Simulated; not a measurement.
**Structures of Ta$_{2}$PN: which is lowest?**

Plane-wave DFT with scalar-relativistic PAW potentials, cutoff 420 eV, Γ-centred meshes chosen by cell and gap, Gaussian smearing with energies taken to zero width. Every cell was relaxed (cell and atoms) in a run of its own, within the symmetry of its start. Functional: PBEsol.

Relaxed structures (starts from databases or built by putting these elements on another compound's sites):
A. P3m1, 4 atoms in the computed cell, a = 3.398 Å, c = 6.414 Å; sites (symmetry × multiplicity) Ta 3m. × 1 + 3m. × 1, P 3m. × 1, N 3m. × 1; start: built
B. P-6m2, 4 atoms in the computed cell, a = 3.045 Å, c = 6.399 Å; sites (symmetry × multiplicity) Ta 3m. × 2, P -6m2 × 1, N -6m2 × 1; start: built

Task: Rank them by energy. Could pressure change the order?

Result:
| structure | group | E − E(lowest) (meV/atom) | V (Å³/atom) | gap on mesh (eV) |
| --- | --- | --- | --- | --- |
| B | P-6m2 | 0.0 | 12.85 | 0.00 |
| A | P3m1 | 297 | 16.03 | 0.00 |

B is lowest, 297 meV/atom under A. The lowest is also the densest of these, so pressure wouldn't bring one of the others in at first order. Other structures may lie lower than all of these, and vibrations aren't counted.

Spin-orbit coupling is left out, which matters for the bands of heavy elements.

Of two timed runs behind this (PBEsol cell relaxation; inputs of 4 atoms), the shorter needed 82 s of wall time and the longer 91 s, on one thread (processor not recorded). The program was a development build.
